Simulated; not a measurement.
InAs built on the zincblende prototype, relaxed with r2SCAN in a PAW code. Space group F-43m (No. 216), cubic; conventional cell a = 6.109 Å, 28.50 Å³ an atom. In has 4 As at 2.65 Å; As has 4 In at 2.65 Å.

The axes x, y and z are those of this cell:
```
CELL_PARAMETERS angstrom
0.00000 3.05459 3.05459
3.05459 0.00000 3.05459
3.05459 3.05459 0.00000
ATOMIC_POSITIONS crystal
In 0.00000 0.00000 0.00000
As 0.25000 0.25000 0.25000
```

Unstrained: The HSE06 gap is direct at Γ: 0.358 eV. Meshes: HSE06 6×6×6. Strains are changes of length per length, and xy shears are angles. After each strain the atoms were relaxed again with r2SCAN within the symmetry that the strain leaves, so tilts or polar shifts that break it weren't tested; points keep the names that they have in the unstrained zone. No spin polarisation and no zero-point or thermal motion.

(1) Apply uniaxial -1.56 % along [111], other directions held. How far does the gap move, against the unstrained cell?

(2) Estimate what xy shear, engineering strain (angle) -0.71 % does to the gap.

(3) For epitaxial +2.26 % in the plane normal to [111], how far does the free direction move, and what happens to the gap?

(4) Order the strained cells by their HSE06 gap, smallest first.
A. xy shear, engineering strain (angle) -0.71 %
B. epitaxial +2.26 % in the plane normal to [111]
C. uniaxial -1.56 % along [111], other directions held

Results:

(1) HSE06: the gap goes from 0.358 to 0.382 eV (+0.024 eV); with HSE06 the top three valence levels at Γ, degenerate before, become 1+2 from the top over 102 meV.

(2) HSE06: the gap goes from 0.358 to 0.334 eV (-0.024 eV); with HSE06 the top three valence levels at Γ, degenerate before, become 1+1+1 from the top over 48 meV.

(3) The normal strain at zero normal stress is -1.33 %, 0.59 of the in-plane strain with the sign turned. HSE06: the gap goes from 0.358 to 0.192 eV (-0.166 eV); with HSE06 the top three valence levels at Γ, degenerate before, become 1+2 from the top over 114 meV.

(4) B (0.19 eV), A (0.33 eV), C (0.38 eV).

No spin-orbit coupling is included; it can move band edges with weight on the heavy atoms by tenths of an eV.

The meshes of the hybrids are coarse, so their gaps aren't converged to the digits shown.

The splittings at Γ are without spin-orbit coupling, which regroups them where it is of like size or larger.

Run times: 4 timed runs behind this (HSE06 single point; inputs of 2 atoms) took 29 to 46 s of wall time each, on 2 to 4 threads of AMD EPYC 7R13 (Zen 3), where recorded, plus one NVIDIA H100 GPU for one of the runs. Launch command of the longest: `dft run input.yaml --threads 4 --pin off --max-ram 3686MiB --backend cpu --events-out ev --progress --plain --runs-dir out`. Some hosts were shared, and the program was a development build.
